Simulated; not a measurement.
Single points with r2SCAN, PAW, spin-restricted, at the geometries given.

Question: Rank them by the largest positive Bader charge, smallest first.
A.
Al2Te3 (500 eV, 5×5×4 mesh on the cell that ran, as a rule the primitive one, fermi-dirac 0.0392 eV)
```cif
data_structure
_symmetry_space_group_name_H-M 'Cc'
_symmetry_Int_Tables_number 9
_cell_length_a 12.5212
_cell_length_b 7.2147
_cell_length_c 7.8472
_cell_angle_alpha 90.000
_cell_angle_beta 121.100
_cell_angle_gamma 90.000
_cell_volume 607.00
loop_
_atom_site_label
_atom_site_type_symbol
_atom_site_symmetry_multiplicity
_atom_site_Wyckoff_symbol
_atom_site_fract_x
_atom_site_fract_y
_atom_site_fract_z
_atom_site_occupancy
Te1 Te 4 a 0.83330 0.58330 0.00000 1
Te2 Te 4 a 0.00000 0.08330 0.00000 1
Te3 Te 4 a 0.66670 0.08330 0.00000 1
Al1 Al 4 a 0.95840 0.41670 0.87500 1
Al2 Al 4 a 0.79170 0.91670 0.87500 1
```
B.
Au2S (500 eV, 8×8×8 mesh on the cell that ran, as a rule the primitive one, fermi-dirac 0.1 eV)
Space group Fd-3m:1 (No. 227). a = 7.578 Å, b = 7.578 Å, c = 7.578 Å, α = 90.00°, β = 90.00°, γ = 90.00°
| atom | site | symmetry | x | y | z |
| --- | --- | --- | --- | --- | --- |
| S | 8b | -43m | 0.0000 | 0.0000 | 0.5000 |
| Au | 16c | .-3m | 0.1250 | 0.1250 | 0.1250 |
C.
TaAgI3 (500 eV, 6×6×6 mesh on the cell that ran, as a rule the primitive one, fermi-dirac 0.0217 eV)
```cif
data_structure
_symmetry_space_group_name_H-M 'R3c:H'
_symmetry_Int_Tables_number 161
_cell_length_a 7.8945
_cell_length_b 7.8945
_cell_length_c 19.5872
_cell_angle_alpha 90.000
_cell_angle_beta 90.000
_cell_angle_gamma 120.000
_cell_volume 1057.18
loop_
_atom_site_label
_atom_site_type_symbol
_atom_site_symmetry_multiplicity
_atom_site_Wyckoff_symbol
_atom_site_fract_x
_atom_site_fract_y
_atom_site_fract_z
_atom_site_occupancy
Ta1 Ta 6 a 0.00000 0.00000 0.00000 1
I1 I 18 b 0.55980 0.00970 0.25100 1
Ag1 Ag 6 a 0.00000 0.00000 0.24920 1
```

Answer: B (+0.11 e), C (+1.35 e), A (+2.08 e).

Origins: Al2Te3, a known structure type with other elements, at an estimated volume; TaAgI3, a known structure type with other elements, at an estimated volume; Au2S, a known structure type with other elements, at an estimated volume. Caveats for one or more cells: no spin-orbit coupling, which can shift this gap by tenths of an eV; many states at the Fermi level without spin polarisation, so a magnetic state may lie lower.

Time and hardware: 3 timed runs behind this (inputs of 6 to 10 atoms) took 66 s to 3.5 min of wall time each, on one thread (processor not recorded). The program was a development build.
